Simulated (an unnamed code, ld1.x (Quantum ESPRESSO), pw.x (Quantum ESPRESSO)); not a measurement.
Equation-of-state test of one TM potential (tungsten)

W, norm-conserving Troullier–Martins (Kleinman–Bylander form), made with ld1.x (Quantum ESPRESSO) 7.5 (PBE, scalar-relativistic). Core [Xe] 4f14, reference 5d4 6s0 6p0 (charge +2). Waves: 6p (bound, empty): rc 3.40 bohr; 5d (bound): rc 2.20 bohr; 6s (bound, empty): rc 2.35 bohr. Local part: the s channel. Core correction: Bessel-smoothed model core inside 2.15 bohr.

Atomic tests: cutoffs needed: 30 Ry and 35 Ry (the cutoffs (Ry, on a coarse ladder) from which the occupation-weighted sum of valence levels, in a spherical-Bessel basis at the reference potential, stays within 10 and 1 mRy of its value at 400 Ry); ghost test: no extra level below or beside the all-electron valence levels (p, d, s, f tested) (spherical-Bessel basis up to 400 Ry, 20 bohr box); largest excitation error: -158 meV (all-electron minus pseudo) for 5d3 6s2 6p1, out of 7 test configurations.

Crystal test: diamond W in pw.x 7.5, no spin, 8³ k-points, Fermi–Dirac smearing 0.01 Ry, cutoffs 50/200 Ry. The reference is all-electron LAPW (unnamed code) with the same functional, mesh and smearing; V0 and B0 come from Birch–Murnaghan fits to the pressures at five volumes. Errors are pseudo minus all-electron; Δ is the rms difference of the E(V) curves that follow from these fits, minima aligned, over ±6 % about the mean V0. Mesh and smearing are coarse, so the numbers serve the comparison and aren't converged zero-temperature values; the lattice is a test structure that the element need not adopt.

All-electron: a0 = 5.834 Å (V0 = 24.82 Å³/atom), B0 = 119.3 GPa.

Task: How far does the potential miss the all-electron equation of state?

Result: mean pressure error (GPa): +2.32; a0 (Å): 5.872; a0 error (%): +0.64; B0 error (%): -2.1; Δ (meV/atom): 12.3. The largest radius (3.40 bohr) exceeds half the bond length (2.39 bohr), so the spheres overlap, which is one possible source of error among others. This is a poor potential for the solid.

```json
{"V (Å³/atom)": "23.598", "P all-electron (GPa)": "6.65", "P pseudo (GPa)": "9.28"}
{"V (Å³/atom)": "24.219", "P all-electron (GPa)": "3.09", "P pseudo (GPa)": "5.55"}
{"V (Å³/atom)": "24.840", "P all-electron (GPa)": "-0.08", "P pseudo (GPa)": "2.23"}
{"V (Å³/atom)": "25.461", "P all-electron (GPa)": "-2.88", "P pseudo (GPa)": "-0.72"}
{"V (Å³/atom)": "26.082", "P all-electron (GPa)": "-5.37", "P pseudo (GPa)": "-3.35"}
```

Task: At the middle volume, how do free energy and pressure move when the wave cutoff is lowered (ecutrho kept at four times it)?

Result:

```json
{"cutoff (Ry)": "22", "shift of F (meV/atom)": "+865.2", "shift of P (GPa)": "-25.60"}
{"cutoff (Ry)": "30", "shift of F (meV/atom)": "+49.1", "shift of P (GPa)": "-2.73"}
{"cutoff (Ry)": "40", "shift of F (meV/atom)": "+3.1", "shift of P (GPa)": "+0.06"}
```

Input at the middle volume:

```
&control
  calculation='scf', prefix='x', pseudo_dir='./', outdir='./tmp', tstress=.true., disk_io='none'
/
&system
  ibrav=0, nat=2, ntyp=1, ecutwfc=50, ecutrho=200, nbnd=14,
  occupations='smearing', smearing='fd', degauss=0.01
/
&electrons
  conv_thr=1e-09, mixing_beta=0.4, electron_maxstep=70
/
ATOMIC_SPECIES
W 1.0 W.UPF
CELL_PARAMETERS angstrom
  0.00000000 2.91776648 2.91776648
  2.91776648 0.00000000 2.91776648
  2.91776648 2.91776648 0.00000000
ATOMIC_POSITIONS crystal
W 0.0000 0.0000 0.0000
W 0.2500 0.2500 0.2500
K_POINTS automatic
8 8 8 0 0 0
```

```bash
pw.x < W.scf.in > W.scf.out
```

Lines of the output:

```
Message from routine setup:
     using ibrav=0 with symmetry is DISCOURAGED, use correct ibrav instead
     lattice parameter (alat)  =       7.7977  a.u.
     unit-cell volume          =     335.2573 (a.u.)^3
     number of electrons       =        12.00
     number of Kohn-Sham states=           14
     kinetic-energy cutoff     =      50.0000  Ry
     charge density cutoff     =     200.0000  Ry
     scf convergence threshold =      1.0E-09
     Exchange-correlation= PBE
     number of k points=    29  Fermi-Dirac smearing, width (Ry)=  0.0100
     iteration #  1     ecut=    50.00 Ry     beta= 0.40
     total energy              =     -47.34967357 Ry
     estimated scf accuracy    <       2.89770147 Ry
     iteration #  2     ecut=    50.00 Ry     beta= 0.40
     total energy              =     -47.42505003 Ry
     estimated scf accuracy    <       0.27541141 Ry
     iteration #  3     ecut=    50.00 Ry     beta= 0.40
     total energy              =     -47.48880178 Ry
     estimated scf accuracy    <       0.02029171 Ry
     iteration #  4     ecut=    50.00 Ry     beta= 0.40
     total energy              =     -47.48973190 Ry
     estimated scf accuracy    <       0.01302269 Ry
     iteration #  5     ecut=    50.00 Ry     beta= 0.40
     total energy              =     -47.49206250 Ry
     estimated scf accuracy    <       0.00000834 Ry
     iteration #  6     ecut=    50.00 Ry     beta= 0.40
     total energy              =     -47.49211015 Ry
     estimated scf accuracy    <       0.00000818 Ry
     iteration #  7     ecut=    50.00 Ry     beta= 0.40
     total energy              =     -47.49211169 Ry
     estimated scf accuracy    <       0.00000009 Ry
     iteration #  8     ecut=    50.00 Ry     beta= 0.40
     total energy              =     -47.49211165 Ry
     estimated scf accuracy    <       0.00000048 Ry
     iteration #  9     ecut=    50.00 Ry     beta= 0.40
     total energy              =     -47.49211169 Ry
     estimated scf accuracy    <       0.00000003 Ry
     iteration # 10     ecut=    50.00 Ry     beta= 0.40
     the Fermi energy is     7.8568 ev
!    total energy              =     -47.49211169 Ry
     estimated scf accuracy    <          1.4E-10 Ry
     smearing contrib. (-TS)   =      -0.01307523 Ry
     The total energy is F=E-TS. E is the sum of the following terms:
     one-electron contribution =      11.74921542 Ry
     hartree contribution      =       3.02669498 Ry
     xc contribution           =     -27.08402132 Ry
     ewald contribution        =     -35.17092554 Ry
     convergence has been achieved in  10 iterations
          total   stress  (Ry/bohr**3)                   (kbar)     P=       22.33
     Message from routine punch:
     Nothing written, as per user request (disk_io='none')
```

The run at the middle volume (29 k-points, 10 iterations) took about 6.9 s on one core of a shared host (Intel(R) Xeon(R) 6975P-C, 192 threads, 1488 GiB, load 78).
